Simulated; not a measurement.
Computed with DFT PBE, scalar-relativistic, plane waves, PAW. Settings: cutoff 420 eV, Γ-centred meshes spaced at most about 0.3 Å⁻¹, and about 0.25 Å⁻¹ or finer for metals (2π included), Gaussian smearing. No spin polarisation.

All energies are static (0 K, no zero-point motion).

Question: Which of these relaxed structures of Zn₃Se is the lowest in energy?
A.

```
Zn Se
1.0
     4.93978    0.00000    0.00000
    -2.46989    4.27797    0.00000
     0.00000    0.00000    7.70831
Zn Se
6 2
Direct
  0.00000 0.00000 0.25000
  0.00000 0.00000 0.75000
  0.33333 0.66667 0.58788
  0.66667 0.33333 0.08788
  0.33333 0.66667 0.91212
  0.66667 0.33333 0.41212
  0.33333 0.66667 0.25000
  0.66667 0.33333 0.75000
```

B.

```
Zn Se
1.0
     5.41944    0.00000    0.00000
     0.00000    5.41944    0.00000
     0.00000    0.00000    5.41944
Zn Se
3 1
Direct
  0.50000 0.00000 0.00000
  0.00000 0.50000 0.00000
  0.00000 0.00000 0.50000
  0.00000 0.00000 0.00000
```

C.

```
Zn Se
1.0
     5.28231    0.00000    0.00000
     0.00000    5.28231    0.00000
     0.00000    0.00000    5.28231
Zn Se
6 2
Cartesian
  0.0000 2.6412 1.3206
  0.0000 2.6412 3.9617
  1.3206 0.0000 2.6412
  3.9617 0.0000 2.6412
  2.6412 3.9617 0.0000
  2.6412 1.3206 0.0000
  0.0000 0.0000 0.0000
  2.6412 2.6412 2.6412
```

Answer: C. The next of these, A, lies 79 meV/atom higher. Forms: C Pm-3n; A Na3As type, P6_3/mmc; B anti-ReO3 type, Pm-3m. Counting Zn atoms around Se (those within 1.25 times the shortest such distance or 1.15 times the sum of covalent radii; a plus sign parts nearer from farther groups; the shortest distance is added where it is long for a bond): C has Se 12 from 3.0 Å; A has Se 2+3+6; B has Se 6. All come from invented guesses. The lowest form computed isn't among them: it has space group Im-3m (No. 229), 19.9 Å³/atom and lies 74 meV/atom below the best shown. Even the lowest of the cells shown lies +0.20 eV/atom against the elements.

Cells relaxed within their symmetry can be saddle points. Some types were kept out of the candidates beforehand, so the set may lack a known form.
